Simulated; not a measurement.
This trial cell of SiB₃ was written down by chemical analogy (R-3m, No. 166). Its size is a guess.

```cif
data_structure
_symmetry_space_group_name_H-M 'P 1'
_symmetry_Int_Tables_number 1
_cell_length_a 4.2811
_cell_length_b 4.2811
_cell_length_c 4.2811
_cell_angle_alpha 76.315
_cell_angle_beta 76.315
_cell_angle_gamma 76.315
_cell_volume 72.70
loop_
_atom_site_label
_atom_site_type_symbol
_atom_site_fract_x
_atom_site_fract_y
_atom_site_fract_z
_atom_site_occupancy
Si1 Si 0.37000 0.37000 0.37000 1
Si2 Si 0.63000 0.63000 0.63000 1
B1 B 0.18900 0.18900 0.85900 1
B2 B 0.81100 0.14100 0.81100 1
B3 B 0.85900 0.18900 0.18900 1
B4 B 0.81100 0.81100 0.14100 1
B5 B 0.14100 0.81100 0.81100 1
B6 B 0.18900 0.85900 0.18900 1
```

These are results of an electronic-structure code, DFT PBE, scalar-relativistic, plane waves, PAW, not measurements. Cutoff 420 eV, Gaussian smearing, Γ-centred meshes. Cell and atoms relax first on a coarse mesh, the cell is then made exact in the group found at 0.06 to 0.08 Å, and last on a converged mesh; the steps can't lower the symmetry of their start. No spin polarisation.

A guess keeps its type if space group and coordination stay and the shape of the cell changes little (axis ratios within about 15 %, angles within 6°); the volume may change.

Task: Does this structure survive the relaxation?

Result: It doesn't keep its type. The symmetry stays R-3m (No. 166). The volume per atom grows by 55.2 %, from 9.1 to 14.1 Å³. The shortest distance goes from 1.74 Å (B–B) to 1.73 Å (B–B). The ratio c/a of the conventional cell changes by a factor of 1.79. Counting neighbours within 15 % of an atom's shortest distance, the start has B 4, Si 4 and the end B 5, Si 3. In detail, at the end Si has 3 B at 1.98 Å; B has 4 B at 1.73–1.77 Å and 1 Si at 1.98 Å.

Space group R-3m:H (No. 166). a = 5.040 Å, b = 5.040 Å, c = 15.390 Å, α = 90.00°, β = 90.00°, γ = 120.00°
| atom | site | symmetry | x | y | z |
| --- | --- | --- | --- | --- | --- |
| Si | 6c | 3m | 0.6667 | 0.3333 | 0.7475 |
| B | 18h | .m | 0.4480 | 0.8960 | 0.7140 |

Formation energies are uncorrected and refer to the elements' standard structures at the same level.

Task: At what energy does it end?

Result: +0.43 eV/atom. A positive value: parting into the elements would lower its energy.

The last run used a 6×6×6 mesh for its 8-atom cell and Gaussian smearing of 0.10 eV. A structure relaxed within its symmetry needn't be a true minimum. Another cell of the same search, in R-3m, lies 133 meV/atom lower, so this cell isn't the stable form at this level.

Time and hardware: 4 of the runs behind this (inputs of 8 to 16 atoms; 1 unconverged or failed) lasted 8.4 to 35 s of wall time each, on one thread of AMD EPYC 9R45 (Zen 5). Launch command: `dft run input.yaml --threads 1 --pin off --max-ram 2560MiB --backend cpu --events-out ev --progress --plain --runs-dir out`. The hosts were shared, so the times are rough. The program was a development build.
